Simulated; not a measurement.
## LaTiO3 (perovskite structure)

Computed with an electronic-structure code (plane waves, PAW, 500 eV cutoff): r²SCAN, scalar-relativistic, collinear spin, Γ-centred 8×8×8 mesh, 0.05 eV Gaussian smearing. The datasets are the program's generated set soft_2.

```
La Ti O
1.0
     3.93258    0.00000    0.00000
     0.00000    3.93258    0.00000
     0.00000    0.00000    3.93258
La Ti O
1 1 3
Direct
  0.00000 0.00000 0.00000
  0.50000 0.50000 0.50000
  0.00000 0.50000 0.50000
  0.50000 0.50000 0.00000
  0.50000 0.00000 0.50000
```

The start was a prototype's sites filled with these elements; the Crystallography Open Database holds the compound in this structure. The ideal cubic cell shuts out tilts of the octahedra, which such structures often take.

Magnetic state: non-magnetic, site spin moments none.

The run above is the reference. The same cell was run again with other input settings; several of them aren't fit for production, so the rows show the settings' effect and aren't properties of the material.

```tsv
keys changed	outcome	ΔE (meV/atom)	P (GPa)	gap on the mesh (eV)	cell moment (μB)	largest force component (eV/Å)	SCF iterations	rough core-seconds	new warnings
none (reference)	converged	0.0	0.0	metal	0.00	0.000	–	–	–
scf.occupations.method: "gaussian" → "cold"; scf.occupations.width: 0.05 → 0.1	converged	-0.2	0.0	metal	0.00	0.000	23	50	–
basis.ecutwfc: 500 → "200 eV"; crystal.symmetry: {"detect": false}	converged	4814.5	13.5	metal	0.00	0.000	20	150	cutoff below recommended
scf.algorithm: "direct_min"; basis.ecutwfc: 500 → "200 eV"; kpoints.mp_grid.grid: [8, 8, 8] → [10, 10, 10]	converged	4831.9	14.9	metal	0.38	0.000	13	70	cutoff below recommended
hamiltonian.hubbard: {"sites": [{"species": "La", "l": "f", "u_eff": 3.0}], "double_counting": "fll"}	converged	–	0.8	metal	0.00	0.000	31	70	filled band counts differ across k points
basis.ecutwfc: 500 → "58.8 Ry"	converged	-3.4	0.0	metal	0.00	0.000	22	100	–
basis.xc_grid: 2	converged	0.0	0.0	metal	0.00	0.000	23	50	–
```

ΔE is the energy with the smearing extrapolated to zero. It is left out where the change alters the Hamiltonian or the spin treatment. The varied runs start from atomic densities (corrected by the program's trained start where that serves), with the default search for lower states unless a row changes it.

What happens with these changes: hamiltonian.hubbard: {"sites": [{"species": "La", "l": "f", "u_eff": 4.0}], "double_counting": "amf"}; scf.occupations.method: "gaussian" → "fermi_dirac"; scf.occupations.width: 0.05 → 0.2; basis.ecutrho_ratio: 4 → 12?

outcome converged, P (GPa) 0.7, gap on the mesh (eV) metal, cell moment (μB) 0.00, largest force component (eV/Å) 0.000, SCF iterations 22, rough core-seconds 80, new warnings filled band counts differ across k points.

What happens with these changes: hamiltonian.hubbard: {"sites": [{"species": "La", "l": "f", "u_eff": 6.0}], "double_counting": "fll"}?

outcome converged, P (GPa) 1.7, gap on the mesh (eV) metal, cell moment (μB) 0.07, largest force component (eV/Å) 0.000, SCF iterations 39, rough core-seconds 80, new warnings filled band counts differ across k points.

1 further run (cut off, refused for memory, with changed atoms or starts, or in doubt) is left out.

Of the reference: Spin–orbit coupling, which matters for such heavy elements, is left out. The starting moments died out; a magnetic state reached from other starts isn't excluded. No antiparallel order was tried, and in such compounds it can hold moments and open a gap where a parallel start collapses.

Hardware for the timed runs behind this: 4 threads of Arm Neoverse V1. The hosts were shared with other jobs. The program was a development build.
